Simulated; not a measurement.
YB3N4, ordered on the wurtzite lattice (P3m1) with 8 atoms a cell at its r2SCAN geometry, run in a plane-wave code at 3 levels of theory. Values at 0 K without nuclear motion; no magnetic order is allowed, and the phase may be a hypothetical one.

The PBE+SOC input:
```yaml
crystal:
  lattice:
    - [2.7787805376, 0.0, 0.0]
    - [-1.3893902688, 2.4064945371, 0.0]
    - [0.0, 0.0, 9.769668445]
  atoms:
    - { symbol: B, position: [0.3333333333, 0.6666666667, 0.0411040624] }
    - { symbol: B, position: [0.3333333333, 0.6666666667, 0.4687435509] }
    - { symbol: B, position: [0.6666666667, 0.3333333333, 0.255358546] }
    - { symbol: "Y", position: [0.6666666667, 0.3333333333, 0.7541964111] }
    - { symbol: "N", position: [0.3333333333, 0.6666666667, 0.2025456667] }
    - { symbol: "N", position: [0.3333333333, 0.6666666667, 0.6227463366] }
    - { symbol: "N", position: [0.6666666667, 0.3333333333, 0.4156455335] }
    - { symbol: "N", position: [0.6666666667, 0.3333333333, 0.9896598929] }
kpoints:
  mp_grid: { grid: [12, 12, 4] }
  band_path:
    path:
      - [0.0, 0.0, 0.0]
      - [0.5, 0.0, 0.0]
      - [0.3333333333, 0.3333333333, 0.0]
      - [0.0, 0.0, 0.5]
      - [0.5, 0.0, 0.5]
      - [0.3333333333, 0.3333333333, 0.5]
      - [0.0, 0.5, 0.0]
      - [0.5, 0.0, 0.15]
    npoints: 1
hamiltonian:
  xc: pbe
scf:
  occupations: { method: fermi_dirac, width: 0.02 }
  n_extra_bands: 12
magnetization:
  noncollinear: true
  spin_orbit: true
output:
  forces: true
  stress: true
  eigenvalues: true
```

Main results, then, where recorded, the levels near the gap in eV from the Fermi energy (columns number the bands from 0), one row a point of the path (Γ, M, K, A, L, H, M, L–M (0.70)):
```
Crystal: 8 atoms, lattice volume = 65.331 Å³
Symmetry: 6 space group operations + 6 with time reversal
Magnetic group: BNS 156.50 (UNI 1280)
```
```
Basis set: ecut = 420 eV, 1293 PW (Γ)
Bands: 52, of which v1, the nominal top of the filled ones, is band 40 counted from 1 (39 counted from 0)
k-points: 69 of 576 (time reversal used)
Free energy (F): -5856.453635 eV
Fermi energy:    11.624848 eV
--- Forces (eV/Å), atoms counted from 1 ---
  atom   1  B       0.00000      0.00000    -0.18547
  atom   2  B       0.00000      0.00000    -0.08314
  atom   3  B       0.00000      0.00000    -0.12292
  atom   4  Y       0.00000      0.00000      0.26293
  atom   5  N       0.00000      0.00000      0.13294
  atom   6  N       0.00000      0.00000    -0.20934
  atom   7  N       0.00000      0.00000      0.09832
  atom   8  N       0.00000      0.00000      0.10731
--- Stress (GPa, compression-positive) ---
        2.872720       0.000000       0.000000
        0.000000       2.872720       0.000000
        0.000000       0.000000       3.924030
  P = ⅓ Tr σ = 3.2232 GPa (32.232 kbar)
```
```tsv
band_30	band_31	band_32	band_33	band_34	band_35	band_36	band_37	band_38	band_39	band_40	band_41	band_42	band_43	band_44	band_45
-1.025	-1.025	-1.021	-1.021	-1.003	-1.003	-0.435	-0.435	-0.423	-0.423	1.153	1.153	4.125	4.125	4.186	4.186
-3.683	-3.683	-2.701	-2.701	-2.254	-2.254	-1.549	-1.549	-1.126	-1.126	0.210	0.210	3.618	3.618	5.304	5.304
-4.474	-4.410	-3.677	-3.646	-3.211	-3.206	-2.268	-2.264	-0.203	-0.199	2.046	2.152	2.156	2.315	5.334	5.338
-1.144	-1.144	-1.139	-1.139	-0.901	-0.901	-0.381	-0.381	-0.370	-0.370	1.114	1.114	4.125	4.125	4.185	4.185
-3.548	-3.548	-2.962	-2.962	-2.465	-2.465	-1.645	-1.645	-0.998	-0.998	0.355	0.355	3.635	3.635	5.312	5.312
-4.832	-4.799	-3.390	-3.356	-3.027	-2.993	-1.560	-1.557	-0.707	-0.703	2.086	2.099	2.189	2.264	4.832	4.838
-3.683	-3.683	-2.701	-2.701	-2.254	-2.254	-1.549	-1.549	-1.126	-1.126	0.210	0.210	3.618	3.618	5.304	5.304
-3.656	-3.656	-2.749	-2.745	-2.298	-2.298	-1.565	-1.563	-1.097	-1.097	0.236	0.242	3.617	3.628	5.307	5.308
```

With PBE+SOC the valence top lies at K and the conduction bottom at M, 0.41 eV higher; the smallest vertical gap, at L–M (0.70 of the way from L), is 1.33 eV.

**Question.** In the first input these blocks are replaced (the band path and keys that only write files left aside):
```yaml
kpoints:
  mp_grid: { grid: [6, 6, 2] }
hamiltonian:
  xc: hse06
scf:
  occupations: { method: fixed }
  n_extra_bands: 6
```
(magnetization left out)
What comes out?

**Answer.**
```
Basis set: ecut = 420 eV, 1293 PW (Γ)
Bands: 26, of which v1, the nominal top of the filled ones, is band 20 counted from 1 (19 counted from 0)
k-points: 14 of 72 (time reversal used)
Exchange kernel: α = 0.2500, screened, ω = 0.2079 Å⁻¹, Wigner–Seitz truncation, v(0) = 1038.1868 eV·Å³, q-mesh 6×6×2
hybrid outer 1: dexx = +2.191e-2 eV, tail = 3.96e-5 eV
hybrid outer 2: dexx = +7.019e-7 eV, tail = 1.15e-8 eV, Δε = 3.83e-3 eV, ΔF = 1.60e-2 eV/Å
hybrid outer 3: dexx = +3.606e-10 eV, tail = 3.02e-10 eV, Δε = 4.77e-5 eV, ΔF = 9.27e-5 eV/Å
Free energy (F): -5858.045184 eV
Fermi energy:    10.685012 eV
--- Forces (eV/Å), atoms counted from 1 ---
  atom   1  B       0.00000      0.00000      0.12909
  atom   2  B       0.00000      0.00000    -0.24082
  atom   3  B       0.00000      0.00000    -0.06868
  atom   4  Y       0.00000      0.00000    -0.49574
  atom   5  N       0.00000      0.00000      0.02355
  atom   6  N       0.00000      0.00000      0.63192
  atom   7  N       0.00000      0.00000      0.08342
  atom   8  N       0.00000      0.00000    -0.06279
--- Stress (GPa, compression-positive) ---
       -2.163808       0.000000       0.000000
        0.000000      -2.163808       0.000000
        0.000000       0.000000      -4.718916
  P = ⅓ Tr σ = -3.0155 GPa (-30.155 kbar)
```
```tsv
band_15	band_16	band_17	band_18	band_19	band_20	band_21	band_22
-0.839	-0.839	-0.836	-0.135	-0.135	2.224	5.494	5.494
-3.703	-2.656	-2.135	-1.496	-1.015	1.203	4.797	6.947
-4.596	-3.782	-3.194	-2.306	0.000	3.231	3.297	6.725
-0.961	-0.961	-0.726	-0.083	-0.083	2.194	5.494	5.494
-3.537	-2.919	-2.393	-1.629	-0.862	1.348	4.814	6.908
-4.980	-3.455	-2.993	-1.518	-0.537	3.245	3.276	6.216
-3.703	-2.656	-2.135	-1.496	-1.015	1.203	4.797	6.947
-3.671	-2.698	-2.189	-1.521	-0.979	1.232	4.802	6.941
```
With HSE06 the valence top lies at K and the conduction bottom at M, 1.20 eV higher; the smallest vertical gap, at L, is 2.21 eV. The mean pressure at these positions is -3.0 GPa, compression counted positive. The stress of a hybrid is loosely converged here.

**Question.** In the first input these blocks are replaced (the band path and keys that only write files left aside):
```yaml
kpoints:
  mp_grid: { grid: [6, 6, 2] }
hamiltonian:
  xc: pbe0
scf:
  occupations: { method: fixed }
  n_extra_bands: 6
```
(magnetization left out)
What comes out?

**Answer.**
```
Basis set: ecut = 420 eV, 1293 PW (Γ)
Bands: 26, of which v1, the nominal top of the filled ones, is band 20 counted from 1 (19 counted from 0)
k-points: 14 of 72 (time reversal used)
hybrid outer 1: dexx = +3.517e-2 eV, tail = 4.36e-5 eV
hybrid outer 2: dexx = +1.465e-6 eV, tail = 1.54e-8 eV, Δε = 2.87e-3 eV, ΔF = 2.23e-2 eV/Å
hybrid outer 3: dexx = +7.686e-10 eV, tail = 1.12e-9 eV, Δε = 7.13e-5 eV, ΔF = 3.65e-4 eV/Å
Free energy (F): -5858.180385 eV
Fermi energy:    10.317327 eV
--- Forces (eV/Å), atoms counted from 1 ---
  atom   1  B       0.00000      0.00000      0.15192
  atom   2  B       0.00000      0.00000    -0.25827
  atom   3  B       0.00000      0.00000    -0.06182
  atom   4  Y       0.00000      0.00000    -0.51236
  atom   5  N       0.00000      0.00000      0.01070
  atom   6  N       0.00000      0.00000      0.66959
  atom   7  N       0.00000      0.00000      0.08327
  atom   8  N       0.00000      0.00000    -0.08305
--- Stress (GPa, compression-positive) ---
       -1.991912       0.000000       0.000000
        0.000000      -1.991912       0.000000
        0.000000       0.000000      -4.688086
  P = ⅓ Tr σ = -2.8906 GPa (-28.906 kbar)
```
```tsv
band_15	band_16	band_17	band_18	band_19	band_20	band_21	band_22
-0.851	-0.851	-0.847	-0.135	-0.135	2.931	6.233	6.233
-3.724	-2.671	-2.149	-1.519	-1.039	1.923	5.515	7.706
-4.626	-3.822	-3.211	-2.335	0.000	3.943	3.997	7.464
-0.969	-0.969	-0.732	-0.084	-0.084	2.901	6.233	6.233
-3.556	-2.947	-2.411	-1.651	-0.883	2.072	5.531	7.664
-5.012	-3.487	-3.010	-1.538	-0.542	3.945	3.990	6.952
-3.724	-2.671	-2.149	-1.519	-1.039	1.923	5.515	7.706
-3.691	-2.715	-2.204	-1.543	-1.002	1.953	5.519	7.700
```
PBE0 gives an indirect gap of 1.92 eV, from K to M; the least direct gap is 2.95 eV at L. With the atoms held, the mean pressure is -2.9 GPa (compression positive). The stress of a hybrid is loosely converged here.

The hybrids run on coarser meshes, which limits their stresses and small splittings of levels.

Totals of different functionals, or with and without spin-orbit coupling, can't be compared.

Only the levels marked +SOC include spin-orbit coupling.

The meshes of the hybrids are coarse, so their gaps aren't converged to the digits shown.

Cost: 6 timed runs behind this (inputs of 8 atoms) took 4.5 to 45 s of wall time each (median 33 s), on 4 threads of Intel Xeon Platinum 8488C (Sapphire Rapids). For example: PBE band structure, 4.5 s; r2SCAN relaxation, 19 s; PBE relaxation, 32 s; PBE0 single point, 33 s; HSE06 single point, 45 s. Launch command: `dft run input.yaml --threads 4 --pin off --max-ram 6451MiB --backend cpu --events-out ev --progress --plain --runs-dir out`. Each time covers all that its run computed. The hosts were shared with other jobs. The program was a development build.
